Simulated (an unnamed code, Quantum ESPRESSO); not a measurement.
# Mode couplings of BeCo in the Bh ordering in a second program, part 5 of 6

Each step names its level of theory.

So far, highest frequency, solved or plainly interpolated (cm⁻¹): step 4 (phonons and couplings with ph.x: Fermi–Dirac smearing of …) 591; step 6 (cutoff 340.142 eV) 613. The relaxed cell has a = 2.441, c = 3.525 Å (conventional setting).

The structure was built from a prototype and need not be the compound's stable phase.

### 7. Coupling and resistivity: Fermi–Dirac smearing of 0.1 eV

The cheapest meshes give a first estimate and the cost of a run.

This step: DFT PBE, scalar-relativistic, plane waves, PAW (unnamed code).

File input.yaml:

```yaml
crystal:
  lattice:
    - [2.440619312, 2.9506e-06, 0.0]
    - [-1.2203122113, 2.1136368499, 0.0]
    - [0.0, 0.0, 3.5252629504]
  atoms:
    - { symbol: Be, position: [0.3333333333, 0.6666666667, 0.25], spin: -0.01 }
    - { symbol: Co, position: [0.6666666667, 0.3333333333, 0.75], spin: 0.13 }
kpoints:
  mp_grid: { grid: [8, 8, 4] }
hamiltonian:
  xc: pbe
scf:
  occupations: { method: fermi_dirac, width: 0.1 }
output:
  eigenvalues: true
  populations: true
magnetization:
  spin_polarized: true
phonons:
  method: dfpt
  qmesh: [2, 2, 2]
  temperatures: { t_max: 1000, t_step: 50 }
  qpath:
    path:
      - [[0.0, 0.0, 0.0], [0.5, 0.0, 0.0], [0.33333333, 0.33333333, 0.0], [0.0, 0.0, 0.0], [0.0, 0.0, 0.5], [0.5, 0.0, 0.5], [0.33333333, 0.33333333, 0.5], [0.0, 0.0, 0.5]]
      - [[0.5, 0.0, 0.5], [0.5, 0.0, 0.0]]
      - [[0.33333333, 0.33333333, 0.5], [0.33333333, 0.33333333, 0.0]]
    npoints: 10
  electrical_resistivity:
    mesh: [12, 12, 8]
    temperatures: [20.0, 50.0, 77.0, 100.0, 150.0, 200.0, 300.0, 400.0, 600.0, 800.0]
  electron_occupations: "off"
```

On the command line:

```
$ dft run input.yaml --threads 4 --pin off --max-ram 8192MiB --backend cpu --events-out ev --progress --plain --runs-dir out
```

Numbers of over 12 decimals in the logs are rounded to 6 here.

The log of the run:

```text
Warning: phonons: the dynamical matrix that this run interpolates holds no multipole term above the dipole-dipole one, and a site of this crystal is no centre of inversion, so its interpolated transverse optical and acoustic branches and sound speeds can stay off near Gamma, and the density of states and the thermodynamics with them. What a run solves at a wave vector of phonons.qpoints, Gamma apart, where the deck admits one, is free of this, and under fd what a larger phonons.supercell samples
[...]
Crystal: 2 atoms, lattice volume = 18.185 Å³
Basis set: ecut = 420 eV, 341 PW (Γ), exchange–correlation on 36×36×48 points (8 copies of the dense FFT grid, shifted against one another)
Bands: 14, of which v1, the nominal top of the filled ones, is band 10 counted from 1 (9 counted from 0)
Symmetry: 12 space group operations
[...]
k-points: 30 of 256 (time reversal used)
[...]
Starting moments: Σ|m| = 0.14 μB on 2 of 2 sites
[...]
SCF 1 converged in 16 iterations: F = -5219.246258 eV  dr2 = 2.99e-13
[...]
Starting moments: Σ|m| = 3.01 μB on 2 of 2 sites
SCF 2 converged in 27 iterations: F = -5219.246258 eV  dr2 = 4.16e-13
[...]
Stability of the state it starts from, as read at its close in the collinear treatment: not read negative (Ritz values of 1 − χ₀K, real part plus size of imaginary part, from 0.35 to 0.39, by its mixing steps under the symmetry group of the SCF that read it); its run was given moments
iter 1 solved again at ethr=4.89e-8 eV; its pass at ethr=3.10e-3 eV (dr2=9.29e-6 eV) is discarded
SCF iter   1: F=—  HF=-5219.246255 eV  |F-HF|=—  |Δ(HF+E_count)|=         —  Δρ=2.38e-7 (↑2.38e-7 ↓2.38e-7)  dr2=4.36e-11  dr2_m=0.00e0  M=0.000 μB ∫|m|=0.000 μB  β_m=0.30  ethr=4.89e-8  ⟨swp⟩=3.1  Hψ=3293  notcnv=0
eigensolver tolerance schedule: the retry pair's looser diagonalisation over-reported the residual by 212907.10 of it (diagonalisation noise at an unbounded share of the residual, at the tolerance the schedule requests for it); recorded, not acted on — ethr = c·dr2/N_el stays at c = 1.0e-1
[...]
SCF iter   2: F=—  HF=-5219.246258 eV  |F-HF|=—  |Δ(HF+E_count)|=   2.31e-6  Δρ=5.80e-7 (↑5.80e-7 ↓5.80e-7)  dr2=1.92e-10  dr2_m=0.00e0  M=0.000 μB ∫|m|=0.000 μB  β_m=0.30  ethr=1.00e-12  ⟨swp⟩=3.1  Hψ=953  notcnv=0
SCF iter   3: F=-5219.246258 eV  HF=-5219.246258 eV  |F-HF|=7.28e-12  |Δ(HF+E_count)|=  2.18e-11  Δρ=1.15e-7 (↑1.15e-7 ↓1.15e-7)  dr2=8.96e-12  dr2_m=0.00e0  M=0.000 μB ∫|m|=0.000 μB  ethr=1.00e-12  ⟨swp⟩=4.3  Hψ=1783  notcnv=0
SCF 3 converged in 3 iterations: F = -5219.246258 eV  dr2 = 8.96e-12
[...]
SCF iter   4: F=-5219.246258 eV  HF=-5219.246258 eV  |F-HF|=7.28e-12  |Δ(HF+E_count)|=    0.00e0  Δρ=9.48e-8 (↑9.48e-8 ↓9.48e-8)  dr2=6.83e-12  dr2_m=0.00e0  M=0.000 μB ∫|m|=0.000 μB  ethr=1.00e-12  ⟨swp⟩=1.0  Hψ=970  notcnv=0
SCF 4 converged in 4 iterations: F = -5219.246258 eV  dr2 = 6.83e-12
phonons: the bands overlap, so this run is a metal and interpolates without the dipole-dipole term. If the crystal is really an insulator or semiconductor, its LO-TO splitting is missing
NSCF: frozen V_eff on 30 k-points
[...]
DFPT response loops at q = (0, 0, 0) (fractional): preconditioner auto → Kerker (q_TF=auto, 2.748 Å⁻¹) (partly filled bands, converged f_vac=0.000); β = 1.00, the filter's whole step (`scf.mixing.beta` (0.30) is not read by the response loops under this deck's `scf.mixing.preconditioner`; to damp them name `kerker` or `kerker_dos`, under which they read `scf.mixing.beta`, and type it under 1.00, their step now; both keys bind the ground state too); Broyden in place of MSR1
[...]
SCF iter   3: F=-5219.246258 eV  HF=-5219.246258 eV  |F-HF|=7.28e-12  |Δ(HF+E_count)|=  2.18e-11  Δρ=1.15e-7 (↑1.15e-7 ↓1.15e-7)  dr2=8.92e-12  dr2_m=0.00e0  M=0.000 μB ∫|m|=0.000 μB  ethr=1.00e-12  ⟨swp⟩=1.7  Hψ=1016  notcnv=0
SCF 5 converged in 3 iterations: F = -5219.246258 eV  dr2 = 8.92e-12
[...]
SCF converged after 3 iterations
Magnetization: 0.0000 μB (9.5000 up, 9.5000 down)
Absolute magnetization: 0.0000 μB (∫|ρ↑−ρ↓|)
[...]
Per-site moments (μB) at R_I (Å): [(0.0, 0.930863), (0.0, 0.930863)]
Free energy (F): -5219.246258 eV
[...]
Internal energy: -5219.193316 eV  (E = F + TS)
E sigma→0 (E₀):  -5219.219787 eV
Entropy (-TS):   -0.052942 eV (-26.471 meV/atom)
Fermi energy:    14.158680 eV
[...]
--- Band table (eV; the first three rows and the last of 60) ---
  k-point 0 ↑: bands = [... 6 lower, 12.5544, 12.5544, 13.6170, 14.1390, 14.1390, 21.5697, 29.4193, 29.4193]
  k-point 1 ↑: bands = [... 6 lower, 12.5728, 12.5728, 12.7420, 14.0914, 14.0914, 24.5900, 29.4920, 29.4920]
  k-point 2 ↑: bands = [... 6 lower, 12.4170, 12.5916, 12.5916, 14.0443, 14.0443, 29.5506, 29.5506, 30.2902]
  k-point 29 ↓: bands = [... 6 lower, 11.9436, 12.2975, 13.7111, 14.6356, 18.1874, 18.7102, 21.3538, 22.9019]
--- Phonons (Γ-DFPT): 4 representative perturbations + reference (Σ response iterations 14) ---
  ASR residual: 6.172e-4 → 0.000e0 eV/Å²; symmetrization residual: 2.053e-7 eV/Å²
  ASR residual per site (eV/Å²): 2.03e-4 6.17e-4
  Γ frequencies (cm⁻¹): 0.00 0.00 0.00 329.55 329.55 562.03
--- Phonons (arbitrary-q DFPT): 4 irreducible q on the 2×2×2 mesh ---
  q = [0.0000, 0.0000, 0.0000] (star 1, of the zone-centre solve; hermiticity 4.52e-8, symmetrization 4.46e-9): -0.00 0.00 0.00 329.55 329.55 562.03
  q = [0.0000, 0.0000, -0.5000] (star 1, 4 solved perturbations in 264 linear systems a pass and spin channel, the states on 102 of 256 k-point pairs; hermiticity 5.60e-9, symmetrization 2.81e-9): 131.15 131.15 227.81 309.97 309.97 585.60
[...]
sum rule: each row above includes the acoustic sum rule's correction from the zone centre's row sums; it moved no ω² by more than (2.47 cm⁻¹)²
  mesh force constants: q→R imaginary residual 7.64e-18; ASR residual 6.172e-4 → 0.000e0 eV/Å²; symmetrization residual 8.882e-15 eV/Å²
  interpolated dispersion: 93 rows × 6 modes
  density of states and harmonic sums: on the 30×30×18 q-mesh, interpolated from the force constants of a 2×2×2 supercell (no non-analytic term)
  largest difference from the sums on the solved wave vectors: F 5.52e-2 eV, S 8.75e-5 and C_V 3.23e-5 eV/K
  zero-point energy: 0.119205 eV/cell   skipped modes (ω ≤ 0): 3   left out of the sums: 3.09e-5 of the cell's modes: C_V's classical limit lies that fraction below 3 k_B per atom; for a crystal, a wire or a layer, F and S can be off by more, and a phonons.interpolated_qmesh denser along its periods is the remedy for the sampling
--- Electrical resistivity: potentials and phonons of a 2×2×2 supercell ---
  scattering by harmonic phonons alone, with no dipole-dipole term; scattering by other electrons, impurities, surfaces and spin disorder is left out, and so is spin–orbit coupling
  the resistivity is that of a variational response, whose dependence on the energy is improved iteratively
  at the Fermi level of each mesh (of a tensor a third of its trace):
           mesh   spin    states/(eV spin)  plasma energy (eV)         λ      λ_tr    ħω_log (meV)
        12×12×8     up              0.7292              3.9879    0.3073    0.3805          25.757
        12×12×8   down              0.7292              3.9879    0.3073    0.3805          25.757
          6×6×4     up              1.0659              3.7371    0.3765    0.5249          26.018
          6×6×4   down              1.0659              3.7371    0.3765    0.5249          26.018
  resistivity on the deck's mesh, µΩ·cm:
     T (K)       trace/3  mesh converged            xx            yy            zz    lowest order   relaxation time
     20.00     1.2013e-3              no     8.9167e-4     8.9167e-4     1.8205e-3       3.4035e-3         4.0259e-3
     50.00     1.4407e-1              no     1.3303e-1     1.3303e-1     1.6613e-1       2.7890e-1         1.8697e-1
     77.00     7.6858e-1              no     7.8435e-1     7.8435e-1     7.3704e-1        1.1864e0         8.5668e-1
    100.00      1.7111e0              no      1.8293e0      1.8293e0      1.4746e0        2.3067e0          1.7788e0
    150.00      4.3711e0              no      4.8824e0      4.8824e0      3.3484e0        5.1155e0          4.2282e0
    200.00      7.1202e0              no      8.0643e0      8.0643e0      5.2319e0        7.9967e0          6.7409e0
    300.00      1.2239e1              no      1.3985e1      1.3985e1      8.7492e0        1.3566e1          1.1485e1
    400.00      1.6960e1              no      1.9448e1      1.9448e1      1.1986e1        1.8853e1          1.5917e1
    600.00      2.5698e1              no      2.9569e1      2.9569e1      1.7955e1        2.8801e1          2.4237e1
    800.00      3.3875e1              no      3.9046e1      3.9046e1      2.3533e1        3.8185e1          3.2162e1
  mean free path at 20 K (of a tensor a third of its trace): 79276 nm by what each carries, 67354 by the Fermi surface alone
[...]
the resistivity times a path that all electrons share, by the Fermi surface of the deck's mesh alone (a third of the trace): 7.199e-16 Ω·m²
  not converged in the mesh (λ; λ_tr; the resistivity at 20 K by 61.64 %; the resistivity at 50 K by 143.18 %; the resistivity at 77 K by 149.20 %; the resistivity at 100 K by 149.79 %; the resistivity at 150 K by 152.34 %; the resistivity at 200 K by 153.70 %; the resistivity at 300 K by 148.96 %; the resistivity at 400 K by 137.32 %; the resistivity at 600 K by 117.23 %; the resistivity at 800 K by 103.02 %): betwe [...]
  vibrations of 8 cells: unjudged by the run; compare a larger repeat
  the changes of the potential over all sites missed a rigid shift's by 0.00 % (the site terms' by 0.01 %)
  between the force constants' wavevectors the phonons are obtained by Fourier interpolation alone: phonons.electron_occupations is off
--- Löwdin populations: 2 sites ---
  site symbol       q [e]    m [muB]
     0     Be      1.0554     0.0000
     1     Co     17.1970     0.0000
  spilling = 0.039349 (of n_electrons = 19.000000)
```

Elapsed: 73 s, on 4 threads of Arm Neoverse V1, shared host; peak memory 0.78 GiB; 4.5 min of CPU time.

In the SCF lines HF is the Harris–Foulkes energy and dr2 the Hartree energy of the density residual, in eV; the loop may stop once dr2 is under the threshold and the program's other checks hold. Hψ counts applications of the Hamiltonian.

This step gave:

| Item | Value |
| --- | --- |
| zero point energy | 0.1192 eV/cell |
| share of imaginary modes in the plain interpolation between solved wavevectors | 0 |
| highest frequency, solved or plainly interpolated | 585.6 cm⁻¹ |
| Debye temperature (second moment) | 656 K |
| resistivity at 300 K | 12.24 μΩ cm, mean of the axes |
| resistivity times mean free path | 7.291, 7.291, 7.014 × 10⁻¹⁶ Ω m² (xx, yy, zz) |
| coupling λ by branch | 0.0874, 0.0697, 0.109, 0.0128, 0.0214, 0.00732 (branches by rank of frequency) |
| coupling constant λ, spin up | 0.3073 |
| coupling constant λ, spin down | 0.3073 |
| log mean phonon energy ħω_log, spin up | 25.76 meV |
| log mean phonon energy ħω_log, spin down | 25.76 meV |
| density of states at the Fermi level, spin up | 0.7292 states/eV a spin and cell |
| density of states at the Fermi level, spin down | 0.7292 states/eV a spin and cell |
| transport coupling constant λ_tr, spin up | 0.3908, 0.3908, 0.3599 (xx, yy, zz) |
| transport coupling constant λ_tr, spin down | 0.3908, 0.3908, 0.3599 (xx, yy, zz) |
| Drude plasma energy, spin up | 3.71, 3.71, 4.493 eV (xx, yy, zz) |

Solved on the 2×2×2 mesh alone; all other wavevectors are interpolated. The phonon branches at the labelled points (cm⁻¹):

```
    point  branch 1  branch 2  branch 3  branch 4  branch 5  branch 6
        Γ         0         0         0       330       330       562
  halfway        84       154       199       345       384       568
        M       114       219       283       362       431       574
  halfway       162       225       276       372       425       574
        K       202       233       269       381       420       575
  halfway       118       173       210       356       391       570
        Γ         0         0         0       330       330       562
  halfway        90        90       163       321       321       573
        A       131       131       228       310       310       586
  halfway       187       191       197       349       394       578
        L       187       230       230       384       453       574
  halfway       182       214       254       400       451       573
        H       178       210       266       419       446       572
  halfway       190       192       211       363       407       577
        A       131       131       228       310       310       586
jump to L       187       230       230       384       453       574
  halfway       184       195       266       372       441       574
        M       114       219       283       362       431       574
jump to H       178       210       266       419       446       572
  halfway       202       236       242       418       419       573
        K       202       233       269       381       420       575
```

The phonon branches as a text plot (rows in cm⁻¹):

```
    573 |********************************************************
    549 |
    525 |
    500 |
    476 |
    451 |                               *********       **   *
    427 |      ********                       ** **       *******
    403 |    **        ***            **    **  ** *           *
    378 |   *     ******  *          *  ****      * *   ***     *
    354 |  *******      *****         **           ***     **
    329 |***               ******   **               **
    305 |                        ***                  **
    281 |      *******                                    ***
    256 |     *       **                    ******       *   * **
    232 |    *   ****** *         **    ****      *   ***     * *
    207 |   *  **   ** ***       *  ****    **********   ********
    183 |    **    *  *  **          ****************   **   *
    159 |   *     *    *        *                    *    *
    134 |  *     *      * **      ***                 **   *
    110 |  *  ***        * **  * *                          *
     85 | * **            * *   *
     61 | **               * * *
     37 |**                 ***
     12 |*                   **
         Γ      M    K        Γ   A       L   H       A|L  M|H  K
```

One curve a spin channel. Table of Eliashberg function α²F by phonon energy:

```
phonon energy (meV)  α²F up = α²F down  α²F tr up = α²F tr down
                  2             2.6e-6                        0
                  4             6.2e-4                   1.0e-4
                  6            0.00244                   5.2e-4
                  8            0.00502                  0.00170
                 10            0.00871                  0.00437
                 12             0.0161                   0.0115
                 14             0.0367                   0.0316
                 16             0.0651                   0.0572
                 18             0.0754                   0.0694
                 20             0.0963                   0.0976
                 22              0.154                    0.189
                 24              0.122                    0.170
                 26              0.195                    0.239
                 28              0.141                    0.196
                 30              0.224                    0.313
                 32              0.269                    0.455
                 34             0.0953                    0.166
                 36                  0                        0
                 38                  0                        0
                 40            0.00544                  0.00704
                 42             0.0283                   0.0256
                 44             0.0455                   0.0486
                 46             0.0722                   0.0685
                 48             0.0557                   0.0529
                 50             0.0484                   0.0549
                 52              0.104                    0.121
                 54             0.0296                   0.0418
                 56            0.00155                  0.00256
                 58                  0                        0
                 60                  0                        0
                 62                  0                        0
                 64                  0                        0
                 66                  0                        0
                 68                  0                        0
                 70             0.0184                   0.0162
                 72             0.0422                   0.0218
```

Resistivity, by row:

```
T (K)  ρ_xx (μΩ cm)     ρ_yy      ρ_zz  ρ by Ziman's lowest order, mean  ρ by relaxation times, mean  within 2 % of the coarser mesh
   20       8.92e-4  8.92e-4  0.001821                         0.003404                     0.004026                              no
   50         0.133    0.133    0.1661                           0.2789                        0.187                              no
   77        0.7844   0.7844     0.737                            1.186                       0.8567                              no
  100         1.829    1.829     1.475                            2.307                        1.779                              no
  150         4.882    4.882     3.348                            5.116                        4.228                              no
  200         8.064    8.064     5.232                            7.997                        6.741                              no
  300         13.98    13.98     8.749                            13.57                        11.49                              no
  400         19.45    19.45     11.99                            18.85                        15.92                              no
  600         29.57    29.57     17.96                             28.8                        24.24                              no
  800         39.05    39.05     23.53                            38.19                        32.16                              no
```

(Continued in part 6 of 6.)

[Logs are printed without paths, hosts, clocks, repeated set-up lines and the standing remarks that a program may print on its own settings, such as how far it seeks lower states.]

[Hosts, paths, dates, database ids (printed as entryN), source tags and the programs' standing remarks are cut or masked in the printed files.]

[This study's Quantum ESPRESSO runs used version 7.5.]
